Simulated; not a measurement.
# VO2 (element-swapped structure): how the settings move a single-point run

Question: which choices in the input matter for VO2 (element-swapped structure)?

Method: reference: DFT PBE, plane waves, PAW, scalar-relativistic, collinear spin.

1 further run of the same task is left out (for a known fault of the program).

## (1) The starting structure

The structure is tetragonal, space group P4_2/mnm (No. 136). Conventional cell: a = 4.649 Å, b = 4.649 Å, c = 3.056 Å, α = 90.00°, β = 90.00°, γ = 90.00°. Around V (site symmetry mmm) lie 6 O at 2.00 Å. O (site symmetry m2m) is surrounded by 3 V at 2.00 Å.

Coordinates:

```xyz
6
Lattice="4.6486 0.0000 0.0000 0.0000 4.6486 0.0000 0.0000 0.0000 3.0557" Properties=species:S:1:pos:R:3 pbc="T T T"
V     0.0000    0.0000    0.0000
V     2.3243    2.3243    1.5279
O     1.4132    1.4132    0.0000
O     3.2354    3.2354    0.0000
O     3.7374    0.9111    1.5279
O     0.9111    3.7374    1.5279
```

## (2) The reference run

The input, input.yaml:

```yaml
crystal:
  lattice:
    - [4.64856923, 0.0, 0.0]
    - [0.0, 4.64856923, 0.0]
    - [0.0, 0.0, 3.05574478]
  atoms:
    - { symbol: V, position: [0.0, 0.0, 0.0], spin: -0.9 }
    - { symbol: V, position: [0.5, 0.5, 0.5], spin: -0.9 }
    - { symbol: O, position: [0.304, 0.304, 0.0] }
    - { symbol: O, position: [0.696, 0.696, 0.0] }
    - { symbol: O, position: [0.804, 0.196, 0.5] }
    - { symbol: O, position: [0.196, 0.804, 0.5] }
kpoints:
  mp_grid: { grid: [4, 4, 6], shift: [0, 0, 0] }
magnetization:
  spin_polarized: true
scf:
  occupations: { method: gaussian, width: 0.0185 }
hamiltonian:
  pseudopotentials: { kind: paw }
  xc: pbe
basis:
  ecutwfc: 420
output:
  forces: true
  stress: true
  eigenvalues: true
```

Command:

```sh
$ dft run input.yaml --threads 1 --pin off --max-ram 2560MiB --backend cpu --events-out ev --progress --plain --runs-dir out
```

The program printed, shortened:

```text
Warning: RAYON_NUM_THREADS=1 ignored (pool sized by the plan → 1); use --threads N
[...]
Pseudopotentials: kind: paw
Pseudopotential: V, paw, valence charge 13, recommended cutoff 420 eV (normal), V.paw
Pseudopotential: O, paw, valence charge 6, recommended cutoff 420 eV (normal), O.paw
Functional definition: PBE
[...]
Crystal: 6 atoms, lattice volume = 66.032 Å³
Basis set: ecut = 420 eV, 1275 PW (Γ), exchange–correlation on 64×64×48 points (8 copies of the dense FFT grid, shifted against one another)
Bands: 32, of which v1, the nominal top of the filled ones, is band 25 counted from 1 (24 counted from 0)
Symmetry: 16 space group operations
Space group: P42/mnm (ITA 136), of the structure as read, at distance tolerance 4.0e-5 Å
Magnetic group: BNS 136.495 (UNI 1155), of the structure as read, at distance tolerance 4.0e-5 Å
k-points: 24 of 96
[...]
Starting moments: Σ|m| = 1.8 μB on 2 of 6 sites
[...]
SCF iter   1: F=—  HF=-8098.467029 eV  |F-HF|=—  |Δ(HF+E_count)|=         —  Δρ=3.09e-2 (↑2.64e-2 ↓3.09e-2)  dr2=1.00e0  dr2_m=2.25e-1  M=-2.000 μB ∫|m|=2.407 μB  β_m=0.30  ethr=1.99e-3  ⟨swp⟩=1.0  Hψ=7123  notcnv=0
[...]
spin=Collinear: Kerker preconditioning applied to the charge; magnetization (m = ρ↑ − ρ↓) channel mixes plain (no charge-response kernel on spin).
[...]
spin=Collinear: Resta preconditioning applied to the charge; magnetization (m = ρ↑ − ρ↓) channel mixes plain (no charge-response kernel on spin).
[...]
SCF iter  13: F=-8098.184699 eV  HF=-8098.184699 eV  |F-HF|=2.71e-9  |Δ(HF+E_count)|=   1.40e-8  Δρ=1.23e-6 (↑7.82e-7 ↓1.23e-6)  dr2=3.03e-9  dr2_m=3.55e-11  M=-2.000 μB ∫|m|=2.695 μB  ethr=1.48e-10  ⟨swp⟩=5.2  Hψ=5438  notcnv=0
[...]
SCF converged after 13 iterations
Magnetization: -2.0000 μB (24.0000 up, 26.0000 down)
Absolute magnetization: 2.6947 μB (∫|ρ↑−ρ↓|, with the PAW one-centre terms)
Spin contamination: 0.0658 ħ² per cell (⟨S²⟩ above its minimum at these occupations)
Per-site moments (μB) at R_I (Å): [(-0.9142824537475202, 0.8243883341973104), (-0.9142824537475198, 0.8243883341973105), (0.080095981446633, 0.8243883341973104), (0.08009598144663303, 0.8243883341973105), (0.0800959814466329, 0.8243883341973105), (0.08009598144663292, 0.8243883341973105)]
Free energy (F): -8098.184699 eV
[...]
E sigma→0 (E₀):  -8098.184281 eV
Entropy (-TS):   -0.000835 eV (-0.139 meV/atom)
Fermi energy:    9.074621 eV
[...]
--- Forces (eV/Å), atoms counted from 1 ---
  atom   1  V      0.00000000    -0.00000000     0.00000000
  atom   2  V      0.00000000     0.00000000     0.00000000
  atom   3  O      0.07397058     0.07397058     0.00000000
  atom   4  O     -0.07397058    -0.07397058     0.00000000
  atom   5  O      0.07397058    -0.07397058     0.00000000
  atom   6  O     -0.07397058     0.07397058     0.00000000
[...]
--- Stress (GPa, compression-positive) ---
      -14.553049       0.000000       0.000000
        0.000000     -14.553049       0.000000
        0.000000       0.000000     -30.671621
  P = ⅓ Tr σ = -19.9259 GPa (-199.259 kbar)
--- Band table (eV; the first three rows and the last of 48) ---
[...]
```

Run time: 6.4 s. Hardware: 1 thread of Intel Xeon Platinum 8488C (Sapphire Rapids), shared host; peak memory 0.46 GiB.

## (3) Variant: mp_grid.shift [0.5, 0.5, 0.5], dr2_threshold 1.0e-08

Edit input.yaml of step 2 so:

```diff
@@ -13,3 +13,3 @@
 kpoints:
-  mp_grid: { grid: [4, 4, 6], shift: [0, 0, 0] }
+  mp_grid: { grid: [4, 4, 6], shift: [0.5, 0.5, 0.5] }
 magnetization:
@@ -18,2 +18,3 @@
   occupations: { method: gaussian, width: 0.0185 }
+  convergence: { dr2_threshold: 1.0e-08 }
 hamiltonian:
```

Command:

```sh
$ dft run input.yaml --threads 1 --pin off --max-ram 2560MiB --backend cpu --events-out ev --progress --plain --runs-dir out
```

The program printed, shortened:

```text
Warning: output.stress: scf.convergence.dr2_threshold = 1e-8 eV is looser than the 6e-10 eV advised for a printed stress (1e-10 eV for each atom of the cell: 6). What an SCF threshold leaves in a stress goes as its square root, and in the free energy as the threshold itself, and one [...]
Warning: RAYON_NUM_THREADS=1 ignored (pool sized by the plan → 1); use --threads N
[...]
[... 4 set-up lines as earlier in the session ...]
[...]
Crystal: 6 atoms, lattice volume = 66.032 Å³
Basis set: ecut = 420 eV, 1275 PW (Γ), exchange–correlation on 64×64×48 points (8 copies of the dense FFT grid, shifted against one another)
Bands: 32, of which v1, the nominal top of the filled ones, is band 25 counted from 1 (24 counted from 0)
[... 2 set-up lines as earlier in the session ...]
[...]
Spin contamination: 0.0662 ħ² per cell (⟨S²⟩ above its minimum at these occupations)
Per-site moments (μB) at R_I (Å): [(-0.9133577600403304, 0.8243883341973104), (-0.9133577600403302, 0.8243883341973105), (0.07931628655040558, 0.8243883341973104), (0.07931628655040546, 0.8243883341973105), (0.07931628655040562, 0.8243883341973105), (0.07931628655040565, 0.8243883341973105)]
Free energy (F): -8098.179857 eV
[...]
E sigma→0 (E₀):  -8098.179198 eV
Entropy (-TS):   -0.001317 eV (-0.220 meV/atom)
Fermi energy:    9.062066 eV
[...]
--- Forces (eV/Å), atoms counted from 1 ---
  atom   1  V      0.00000000    -0.00000000     0.00000000
  atom   2  V      0.00000000     0.00000000     0.00000000
  atom   3  O      0.08969999     0.08969999     0.00000000
  atom   4  O     -0.08969999    -0.08969999     0.00000000
  atom   5  O      0.08969999    -0.08969999     0.00000000
  atom   6  O     -0.08969999     0.08969999     0.00000000
[...]
--- Stress (GPa, compression-positive) ---
      -14.476313       0.000000       0.000000
        0.000000     -14.476313       0.000000
        0.000000       0.000000     -30.706977
  P = ⅓ Tr σ = -19.8865 GPa (-198.865 kbar)
--- Band table (eV; the first three rows and the last of 18) ---
[...]
```

Wall time 3.5 s (1 thread of Intel Xeon Platinum 8488C (Sapphire Rapids), shared host); peak memory 0.37 GiB.

Changing the k-point mesh and convergence setting moves the energy by +0.8 meV/atom, and the largest force goes from 0.10 to 0.13 eV/Å. The energy is not variational in the mesh, so the sign tells nothing. Cost: 15 SCF cycles against 13, 3.5 s against 6.4 s.

## (4) Changing settings: mixing.algorithm anderson, mixing.beta 0.7, xc revpbe

Edit input.yaml of step 2 so:

```diff
@@ -18,5 +18,6 @@
   occupations: { method: gaussian, width: 0.0185 }
+  mixing: { algorithm: anderson, beta: 0.7 }
 hamiltonian:
   pseudopotentials: { kind: paw }
-  xc: pbe
+  xc: revpbe
 basis:
```

Command:

```sh
$ dft run input.yaml --threads 1 --pin off --max-ram 2560MiB --backend cpu --events-out ev --progress --plain --runs-dir out
```

The program printed:

```text
Warning: RAYON_NUM_THREADS=1 ignored (pool sized by the plan → 1); use --threads N
Engine: dft, x86_64-unknown-linux-gnu
[... 3 set-up lines as earlier in the session ...]
Functional definition: revPBE
  parameter kappa = 1.245
  parameter beta = 0.06672455060314922
  exchange = pbe_x(kappa = kappa, mu = beta*pi^2/3)
  correlation = pbe_c(beta = beta)
Crystal: 6 atoms, lattice volume = 66.032 Å³
Basis set: ecut = 420 eV, 1275 PW (Γ), exchange–correlation on 64×64×48 points (8 copies of the dense FFT grid, shifted against one another)
Bands: 32, of which v1, the nominal top of the filled ones, is band 25 counted from 1 (24 counted from 0)
[... 2 set-up lines as earlier in the session ...]
Magnetic group: BNS 136.495 (UNI 1155), of the structure as read, at distance tolerance 4.0e-5 Å
k-points: 24 of 96
Non-local potential: V, projectors of the file, l = 0: 3, l = 1: 2, l = 2: 3, l = 3: 1
Non-local potential: O, projectors of the file, l = 0: 2, l = 1: 2, l = 2: 1
PAW form: soft (Blöchl's): semilocal exchange-correlation on the pseudo side does not see the compensation charge
PAW frozen core: V, regenerated for the run's functional, and the local potential with it (the file was generated under x = pbe(κ = 0.804, μ = 0.2195149727645171), c = pbe(β = 0.06672455060314922))
PAW frozen core: O, regenerated for the run's functional, and the local potential with it (the file was generated under x = pbe(κ = 0.804, μ = 0.2195149727645171), c = pbe(β = 0.06672455060314922))
PAW one-centre angular grid: V, 590 points (default); XC on 64 Gauss nodes
PAW one-centre angular grid: O, 110 points (default); XC on 64 Gauss nodes
Initial density: superposition of atomic densities (chi_scale 0.1, normalization cell, long waves kept (reshape's long-wave potential 0.00 eV rms))
Starting moments: Σ|m| = 1.8 μB on 2 of 6 sites
Initial wavefunctions: pseudopotential atomic-orbital guess
Functional: x = revpbe(κ = 1.245, μ = 0.2195149727645171), c = pbe(β = 0.06672455060314922)
iter 1 solved again at ethr=2.23e-3 eV; its pass at ethr=3.10e-3 eV (dr2=1.11e0 eV) is discarded
SCF iter   1: F=—  HF=-8109.589563 eV  |F-HF|=—  |Δ(HF+E_count)|=         —  Δρ=3.07e-2 (↑3.07e-2 ↓2.74e-2)  dr2=1.12e0  dr2_m=2.09e-1  M=-2.000 μB ∫|m|=2.374 μB  β_m=1.00  ethr=2.23e-3  ⟨swp⟩=1.0  Hψ=7136  notcnv=0
Mixer restart at iter 1: flushing history
preconditioner: auto → Kerker (q_TF=auto, 2.605 Å⁻¹)  [metal: Δε(μ)=0.008 eV  Ē_g=8.991 eV  σ=0.018 eV  W_gap=0.23  n_scr=18 (ndim 8)  ℏωp=26.6 eV  f_vac=0.000  D(μ)=8.60/eV (n_scr^D=128)]
spin=Collinear: Kerker preconditioning applied to the charge; magnetization (m = ρ↑ − ρ↓) channel mixes plain (no charge-response kernel on spin).
SCF iter   2: F=—  HF=-8109.159662 eV  |F-HF|=—  |Δ(HF+E_count)|=   4.30e-1  Δρ=1.79e-2 (↑1.31e-2 ↓1.79e-2)  dr2=4.64e-1  dr2_m=1.28e-2  M=-2.000 μB ∫|m|=2.606 μB  β_m=1.00  ethr=2.23e-3  ⟨swp⟩=2.0  Hψ=2555  notcnv=0  κ⁻¹=1.0e0(r=1)
SCF iter   3: F=—  HF=-8109.502319 eV  |F-HF|=—  |Δ(HF+E_count)|=   3.43e-1  Δρ=7.89e-3 (↑6.59e-3 ↓7.89e-3)  dr2=1.76e-1  dr2_m=2.25e-3  M=-2.000 μB ∫|m|=2.700 μB  β_m=1.00  ethr=9.29e-4  ⟨swp⟩=2.0  Hψ=2382  notcnv=0  defer=24  κ⁻¹=1.4e-1(r=2)
SCF iter   4: F=—  HF=-8109.532962 eV  |F-HF|=—  |Δ(HF+E_count)|=         —  Δρ=2.95e-3 (↑2.93e-3 ↓2.95e-3)  dr2=2.81e-2  dr2_m=1.73e-4  M=-2.000 μB ∫|m|=2.804 μB  β_m=1.00  ethr=3.52e-4  ⟨swp⟩=2.3  Hψ=2736  notcnv=0  defer=65
Mixer restart at iter 4: flushing history
SCF iter   5: F=—  HF=-8109.551476 eV  |F-HF|=—  |Δ(HF+E_count)|=   1.85e-2  Δρ=1.67e-3 (↑1.59e-3 ↓1.67e-3)  dr2=1.11e-2  dr2_m=7.11e-5  M=-2.000 μB ∫|m|=2.790 μB  β_m=1.00  ethr=5.62e-5  ⟨swp⟩=2.1  Hψ=2060  notcnv=0  defer=76  κ⁻¹=1.0e0(r=1)
SCF iter   6: F=—  HF=-8109.559322 eV  |F-HF|=—  |Δ(HF+E_count)|=   7.85e-3  Δρ=6.06e-4 (↑5.54e-4 ↓6.06e-4)  dr2=1.15e-3  dr2_m=5.79e-6  M=-2.000 μB ∫|m|=2.770 μB  β_m=1.00  ethr=2.23e-5  ⟨swp⟩=2.0  Hψ=2368  notcnv=0  defer=76  κ⁻¹=1.6e-2(r=2)
SCF iter   7: F=—  HF=-8109.561109 eV  |F-HF|=—  |Δ(HF+E_count)|=   1.79e-3  Δρ=3.64e-4 (↑3.64e-4 ↓3.49e-4)  dr2=2.51e-4  dr2_m=2.56e-6  M=-2.000 μB ∫|m|=2.765 μB  β_m=1.00  ethr=2.30e-6  ⟨swp⟩=2.0  Hψ=2574  notcnv=0  defer=76  κ⁻¹=2.2e-3(r=3)
SCF iter   8: F=—  HF=-8109.561543 eV  |F-HF|=—  |Δ(HF+E_count)|=   4.34e-4  Δρ=1.06e-4 (↑8.84e-5 ↓1.06e-4)  dr2=1.80e-5  dr2_m=9.58e-7  M=-2.000 μB ∫|m|=2.765 μB  β_m=1.00  ethr=5.02e-7  ⟨swp⟩=2.1  Hψ=2402  notcnv=0  defer=76  κ⁻¹=4.0e-5(r=4)
SCF iter   9: F=—  HF=-8109.561572 eV  |F-HF|=—  |Δ(HF+E_count)|=   2.93e-5  Δρ=5.38e-5 (↑3.69e-5 ↓5.38e-5)  dr2=4.77e-6  dr2_m=9.19e-8  M=-2.000 μB ∫|m|=2.765 μB  β_m=1.00  ethr=3.61e-8  ⟨swp⟩=2.1  Hψ=2390  notcnv=0  defer=76  κ⁻¹=1.1e-5(r=5)
SCF iter  10: F=—  HF=-8109.561577 eV  |F-HF|=—  |Δ(HF+E_count)|=   4.66e-6  Δρ=1.72e-5 (↑1.39e-5 ↓1.72e-5)  dr2=4.48e-7  dr2_m=1.94e-8  M=-2.000 μB ∫|m|=2.766 μB  β_m=1.00  ethr=9.53e-9  ⟨swp⟩=2.0  Hψ=2586  notcnv=0  defer=76  κ⁻¹=6.2e-6(r=6)
SCF iter  11: F=—  HF=-8109.561581 eV  |F-HF|=—  |Δ(HF+E_count)|=   3.66e-6  Δρ=9.60e-6 (↑7.91e-6 ↓9.60e-6)  dr2=1.69e-7  dr2_m=9.63e-10  M=-2.000 μB ∫|m|=2.766 μB  β_m=1.00  ethr=8.95e-10  ⟨swp⟩=2.0  Hψ=2348  notcnv=0  defer=76  κ⁻¹=7.2e-7(r=7)
SCF iter  12: F=—  HF=-8109.561581 eV  |F-HF|=—  |Δ(HF+E_count)|=   5.68e-7  Δρ=5.45e-6 (↑2.26e-6 ↓5.45e-6)  dr2=2.86e-8  dr2_m=2.19e-9  M=-2.000 μB ∫|m|=2.766 μB  β_m=1.00  ethr=3.39e-10  ⟨swp⟩=2.0  Hψ=2525  notcnv=0  defer=76  κ⁻¹=1.1e-7(r=7)
SCF iter  13: F=-8109.561581 eV  HF=-8109.561581 eV  |F-HF|=9.08e-9  |Δ(HF+E_count)|=   6.40e-8  Δρ=2.52e-6 (↑1.72e-6 ↓2.52e-6)  dr2=1.22e-8  dr2_m=1.40e-10  M=-2.000 μB ∫|m|=2.766 μB  ethr=5.72e-11  ⟨swp⟩=4.7  Hψ=5308  notcnv=0
SCF 1 converged in 13 iterations: F = -8109.561581 eV  dr2 = 1.22e-8
this state was not tested for a lower state beside it, because the mixer in use, unlike msr1, does not test its closes by its own steps (another_mixer; see scf.mixing.algorithm and scf.lower_state_search)
SCF converged after 13 iterations
Magnetization: -2.0000 μB (24.0000 up, 26.0000 down)
Absolute magnetization: 2.7658 μB (∫|ρ↑−ρ↓|, with the PAW one-centre terms)
Spin contamination: 0.0742 ħ² per cell (⟨S²⟩ above its minimum at these occupations)
Per-site moments (μB) at R_I (Å): [(-0.9265727867079203, 0.8243883341973104), (-0.9265727867079208, 0.8243883341973105), (0.08860129761779016, 0.8243883341973104), (0.08860129761778995, 0.8243883341973105), (0.08860129761779002, 0.8243883341973105), (0.08860129761778998, 0.8243883341973105)]
Free energy (F): -8109.561581 eV
Harris-Foulkes:  -8109.561581 eV  (|F-HF|=9.08e-9)
Internal energy: -8109.560749 eV  (E = F + TS)
E sigma→0 (E₀):  -8109.561165 eV
Entropy (-TS):   -0.000833 eV (-0.139 meV/atom)
Fermi energy:    9.177176 eV
--- Per-component energies (eV) ---
  E_band       = -515.018005
  E_kinetic    = 1356.755953
  E_local      = -3743.609459  (includes V_loc(G=0)·N_el)
  E_nonlocal   = 87.284581
  E_hartree    = 1504.438988
  E_xc         = -553.233011
  E_vxc        = -701.968638  (∫ρ·V_xc dr)
  E_paw        = -2859.437515  (= ΣΔE_a)
  E_vpaw       = -522.365764  (= ΣTr[D̂ρ^β])
  E_aug_tail   = 0.010228  (compensation charges beyond the density's cutoff)
  E_ewald      = -3901.633952
  E_core_change = -0.136561  (= ΣΔE_core)
  E_smearing   = -0.000833  (= −TS)
  E_closure    = -0.000000  (closes the sum)
  Σ components = -8109.561581   (vs F -8109.561581, Δ=0.00e0)
--- Forces (eV/Å), atoms counted from 1 ---
  atom   1  V      0.00000000    -0.00000000     0.00000000
  atom   2  V      0.00000000     0.00000000     0.00000000
  atom   3  O      0.06017571     0.06017571     0.00000000
  atom   4  O     -0.06017571    -0.06017571     0.00000000
  atom   5  O      0.06017571    -0.06017571     0.00000000
  atom   6  O     -0.06017571     0.06017571     0.00000000
  max |Σ_I F_I| component: 2.08e-17 eV/Å
--- Stress (GPa, compression-positive) ---
      -11.072150       0.000000       0.000000
        0.000000     -11.072150       0.000000
        0.000000       0.000000     -26.894244
  P = ⅓ Tr σ = -16.3462 GPa (-163.462 kbar)
--- Band table (eV; the first three rows and the last of 48) ---
  k-point 0 ↑: bands = ["-55.7796", "-55.7738", "-29.5575", "-29.5423", "-29.5281", "-29.5281", "-29.3849", "-29.3849", "-10.1045", "-8.9108", "-8.5068", "-8.5068", "2.4866", "3.1124", "3.6884", "4.4428", "4.4428", "5.4960", "5.4960", "5.8270", "7.1937", "7.5612", "7.5612", "7.9778", "9.7498", "9.8806", "10.1456", "10.2307", "10.2307", "11.4660", "11.8790", "13.3147"]
  k-point 1 ↑: bands = ["-55.7758", "-55.7708", "-29.6014", "-29.5885", "-29.5178", "-29.5178", "-29.3831", "-29.3831", "-9.9003", "-8.8412", "-8.5661", "-8.5661", "2.7936", "3.3116", "3.9654", "4.2557", "4.2557", "5.2219", "5.8971", "5.8971", "6.3495", "7.0979", "7.0979", "7.7990", "9.9953", "10.0732", "10.1496", "10.5138", "10.5138", "11.7128", "11.8065", "12.9914"]
  k-point 2 ↑: bands = ["-55.7679", "-55.7650", "-29.6875", "-29.6804", "-29.4967", "-29.4967", "-29.3799", "-29.3799", "-9.4121", "-8.7683", "-8.6849", "-8.6849", "3.4811", "3.6846", "4.3080", "4.3080", "4.3322", "4.7519", "5.0662", "6.0335", "6.0335", "6.4518", "6.4518", "7.0653", "10.1910", "10.1911", "10.6066", "11.0232", "11.0232", "11.2607", "12.2894", "12.6188"]
  k-point 23 ↓: bands = ["-56.9634", "-56.9634", "-30.8429", "-30.8429", "-30.6771", "-30.6771", "-30.6291", "-30.6291", "-8.7143", "-8.7143", "-8.6945", "-8.6945", "3.3566", "3.3566", "3.5178", "3.5178", "4.5394", "4.5394", "5.2983", "5.2983", "6.7855", "6.7855", "7.3908", "7.3908", "9.2840", "9.2840", "9.3085", "9.3085", "9.6791", "9.6791", "11.9653", "11.9653"]
```

Wall time 6.1 s (1 thread of Intel Xeon Platinum 8488C (Sapphire Rapids), shared host); peak memory 0.46 GiB.

A change of functional puts the total energy on another scale; the pressure goes from -19.9 to -16.3 GPa and the absolute moment goes from 2.69 to 2.77 μB. At this fixed cell a higher pressure means that this functional prefers a larger volume than the reference.

## (5) A run with other settings

Edit input.yaml of step 2 so:

```diff
@@ -17,3 +17,5 @@
 scf:
-  occupations: { method: gaussian, width: 0.0185 }
+  occupations: { method: fermi_dirac, width: 0.3 }
+  n_extra_bands: 0
+  max_iter: 50
 hamiltonian:
```

Command:

```sh
$ dft run input.yaml --threads 1 --pin off --max-ram 2560MiB --backend cpu --events-out ev --progress --plain --runs-dir out
```

The program printed:

```text
Error: inconsistent input (scf.n_extra_bands): n_bands = 25 cannot host the net starting moment |Σ_I m_I| = 1.8000 μB: with N_el = 50 the majority spin channel must hold (N_el + |M|)/2 = 25.9000 electrons at no more than one per band — at least 26 bands (25 bands cap the reachable moment at 2·n_bands − N_el = 0.0000 μB); raise scf.n_extra_bands until at least 26 bands are solved (omitted, it auto-derives to 34)
```

It took 0.06 s on 1 thread of Intel Xeon Platinum 8488C (Sapphire Rapids), shared host; peak memory 0.098 GiB.

## (6) What went wrong

The program refused the input before any cycle. Its message: «inconsistent input (scf.n_extra_bands): n_bands = 25 cannot host the net starting moment |Σ_I m_I| = 1.8000 μB: with N_el = 50 the majority spin channel must hold (N_el + |M|)/2 = 25.9000 electrons at no more than one per band ...»

In the input, scf.n_extra_bands is 0. The band count leaves no room above the highest filled state.

Remedy: delete scf.n_extra_bands (the default then holds).

## (7) All runs together

```csv
run,ending,energy change,pressure (GPa),abs. moment (μB),force (eV/Å),cycles,time
reference,converged,0,-19.9,2.69,0.10,13,6.4 s
"1: mp_grid.shift [0.5, 0.5, 0.5], dr2_threshold 1.0e-08",converged,+0.8 meV/atom,-19.9,2.69,0.13,15,3.5 s
"2: mixing.algorithm anderson, mixing.beta 0.7, xc revpbe",converged,not comparable,-16.3,2.77,0.09,13,6.1 s
"3: occupations.method fermi_dirac, occupations.width 0.3, n_extra_bands 0",refused,-,-,-,-,-,0.06 s
```

Residual by cycle in the longest SCF loop of each run; runs are numbered as in the table. The quantity is the density residual dr2, in eV.

```csv
cycle,reference,run 1,run 2
1,1,1.01,1.12
2,0.664,0.666,0.464
4,0.0302,0.0305,0.0281
5,0.00923,0.0101,0.0111
6,0.00411,0.00508,0.00115
7,2.1e-4,3.3e-4,2.5e-4
9,1.2e-5,6.2e-5,4.8e-6
10,5.8e-6,6.4e-5,4.5e-7
11,1.1e-6,5.2e-7,1.7e-7
12,7.4e-8,6.7e-8,2.9e-8
14,-,1.1e-9,-
15,-,1.0e-11,-
```

What this shows: «mp_grid.shift [0.5, 0.5, 0.5], dr2_threshold 1.0e-08» moves the energy by +0.8 meV/atom. The pressure spans -19.9 to -16.3 GPa over the reference and the converged variants. The structure is not at rest: the sound run finds -20 GPa, so these are no properties of the relaxed crystal.  1 of the 3 altered inputs did not end normally.

The reference has limits of its own: its magnetic state comes from one start and may not be the lowest; the structure is made up and not relaxed.
